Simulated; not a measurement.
Theory: DFT PBE, scalar-relativistic, plane waves, PAW. Settings: cutoff 420 eV, Γ-centred meshes spaced at most about 0.3 Å⁻¹, and about 0.25 Å⁻¹ or finer for metals (2π included), Gaussian smearing. No spin polarisation.

Temperature and zero-point effects are left out.

Question: Order these relaxed structures of SiGeTe₂S₂ by energy, lowest first, with the energy over the lowest of them.
A.

```xyz
6
Lattice="-2.4293 2.4293 5.8907 2.4293 -2.4293 5.8907 2.4293 2.4293 -5.8907" Properties=species:S:1:pos:R:3 pbc="T T T"
Si    0.0000    0.0000    5.8907
Ge    0.0000    0.0000    0.0000
Te    0.0000    0.0000    8.7695
Te    0.0000    0.0000    3.0120
S     0.0000    2.4293    0.0000
S     2.4293    0.0000    0.0000
```

B.

```xyz
6
Lattice="3.4298 0.0000 0.0000 0.0000 3.4298 0.0000 0.0000 0.0000 13.4775" Properties=species:S:1:pos:R:3 pbc="T T T"
Si    1.7149    1.7149    0.0000
Ge    0.0000    0.0000    0.0000
Te    0.0000    0.0000    2.8652
Te    0.0000    0.0000   10.6123
S     1.7149    0.0000    6.7387
S     0.0000    1.7149    6.7387
```

C.

```xyz
6
Lattice="4.3311 0.0000 0.0000 0.0000 4.3311 0.0000 0.0000 0.0000 9.2044" Properties=species:S:1:pos:R:3 pbc="T T T"
Si    0.0000    0.0000    0.0000
Ge    0.0000    0.0000    4.6022
Te    2.1655    2.1655    5.9866
Te    2.1655    2.1655    3.2178
S     2.1655    0.0000    0.0000
S     0.0000    2.1655    0.0000
```

D.

```xyz
6
Lattice="4.4697 0.0000 0.0000 -2.2348 3.8708 0.0000 0.0000 0.0000 10.5099" Properties=species:S:1:pos:R:3 pbc="T T T"
Si    0.0000    0.0000    0.0000
Ge    0.0000    0.0000    5.2550
Te    0.0000    0.0000    7.7628
Te    0.0000    0.0000    2.7471
S     0.0000    2.5806    0.0000
S     2.2348    1.2903    0.0000
```

Answer: A (0 meV/atom), C (323 meV/atom), B (448 meV/atom), D (589 meV/atom). Forms: A I4/mmm; C P4/mmm; B P4/mmm; D P6/mmm. C holds Te–Te pairs (shortest 2.77 Å) (bonds between like non-metal atoms; other contacts aren't counted). All come from invented guesses. Even the lowest of the cells shown lies +0.04 eV/atom against the elements.

No dispersion correction is applied, so the spacing and binding between layers, chains or molecules are poorly described (P4/mmm at 28.8 Å³/atom, P4/mmm at 26.4 Å³/atom), and this can change margins and order among such cells. Spin–orbit coupling, which can matter for Te, is left out. Cells relaxed within their symmetry can be saddle points. Some types were kept out of the candidates beforehand, so the set may lack a known form.
